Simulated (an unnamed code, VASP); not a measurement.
# Mg2Ge in VASP and in the unnamed code

```xyz
3
Lattice="0.0001 3.2080 3.2082 3.2083 0.0000 3.2082 3.2082 3.2080 0.0001" Properties=species:S:1:pos:R:3 pbc="T T T"
Mg    1.6037    1.6062    1.6060
Mg    4.8119    4.8145    4.8143
Ge   -0.0005    0.0025    0.0019
```

The cell was built by a generator and needn't be a form met in nature.

Alike in both runs: functional PBE; k mesh 5 × 5 × 5; no spin polarisation.

The unnamed code relaxed the structure, and its values are those at the end. VASP's run is a single point on that final structure, the one shown.

```csv
,VASP,unnamed code
version,VASP 6.6.1,unnamed code
potentials or method,"VASP PAW PBE potentials, release 64 (Mg, Ge_d)",PAW plane waves
plane-wave cutoff (eV),520,420
occupations,"methfessel-paxton of order 1, width 0.0105 eV","cold, width 0.0105 eV"
valence electrons in the cell,18,34
```

The unnamed code gave:

| Quantity | Value |
| --- | --- |
| gap on the k mesh at the Fermi level (eV) | 0.41 |
| pressure (GPa) | 0.0 |

Question: Estimate VASP's values.

Answer: gap on the k mesh at the Fermi level (eV): 0.41; pressure (GPa): -0.2.

The two sets of potentials don't hold the same shells in valence. The unnamed code warned: «displaced_walk_ended_near_start_symmetry».

Caveats: an odd mesh through Γ misses points on the zone boundary, where band edges often lie. Expect the measured gap to be larger: semilocal functionals such as PBE lack the derivative discontinuity.

Run times:

- unnamed code: 48 s of wall time on 1 thread of an Arm Neoverse V2, started by `dft run input.yaml --threads 1 --pin off --max-ram 2560MiB --backend cpu --events-out ev --progress --plain --runs-dir out`.

Each time is that of a single run on a host shared with other jobs, which can slow it. The unnamed code's time covers its whole relaxation, of 5 steps. The unnamed code was a development build.
